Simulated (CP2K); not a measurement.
Crystal: TiS.

```
Ti S
1.0
     3.60866    0.00000    0.00000
    -1.80433    3.12519    0.00000
     0.00000    0.00000    3.52187
Ti S
1 1
Direct
  0.00000 0.00000 0.00000
  0.66667 0.33333 0.50000
```

The cell comes from a database or a generator and needn't be the stable form of this composition.

Base run:

* Program: CP2K 2026.2
* Functional: LDA
* Potentials or basis: POTENTIAL_UZH Ti GTH-PBE-q12, S GTH-PBE-q6; TZVP-MOLOPT-PBE-GTH basis
* Density cutoff: 9184 eV
* k mesh: 9 × 9 × 8
* Occupations: fermi-dirac, width 0.05 eV
* Spin: no spin polarisation

Its results: band gap on the k mesh none (metal or under the smearing width); pressure -26.7 GPa.

The run is repeated on the same cell with these changes: functional from LDA to BEEF-vdW. What comes out?

Band gap on the k mesh none (metal or under the smearing width); pressure -19.8 GPa.

Caveats: the potentials were made for another functional, which shifts forces and pressure; the basis of atomic orbitals isn't converged, which shifts pressures, moduli and gaps.

Wall time of the runs with 2 atoms in the input: LDA single point, 43 s; BEEF-vdW single point, 50 s. They ran on one thread of Arm Neoverse V1. Launch command: `OMP_NUM_THREADS=1 cp2k.psmp -i tis_scf.inp -o tis_scf.out`. Each time covers all that its run computed. The hosts were shared with other jobs.
